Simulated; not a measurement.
## ScBi: modes against the lattice constant

These are results of DFT LDA, scalar-relativistic, plane waves, PAW, not measurements. Plane waves to 420 eV; Γ-centred k mesh 12×12×12; Fermi-Dirac smearing of 0.15 eV. No spin polarisation. Phonons by linear response, acoustic sum rule imposed.

The cell is fixed (symmetry leaves no force on the atoms) and stands under -3.2 GPa:
```yaml
crystal:
  lattice:
    - [0.00000, 2.98840, 2.98840]
    - [2.98840, 0.00000, 2.98840]
    - [2.98840, 2.98840, 0.00000]
  atoms:
    - { symbol: Sc, position: [0.00000, 0.00000, 0.00000] }
    - { symbol: Bi, position: [0.50000, 0.50000, 0.50000] }
```

The cell is the ideal cubic rocksalt prototype; whether it is the stable structure of this composition wasn't checked. In a metal, frequencies and elastic constants depend on the k mesh and the smearing, soft modes and shear constants most. Spin–orbit coupling is left out, which can shift energies with elements as heavy as these.

Task: How do the optical zone-centre modes (counted from the lowest optical one, degenerate ones once; i marks imaginary ones) of this metal change over a = 5.645 and 5.977 Å (k meshes 14×14×14, 12×12×12)?

Result:
```tsv
a (Å)	5.645	5.977
pressure (GPa)	10.7	-3.2
mode 1 (cm⁻¹)	250	183
```

Cost: 2 runs of about 3.4 core-minutes in all, on Arm Neoverse N1 (shared hosts).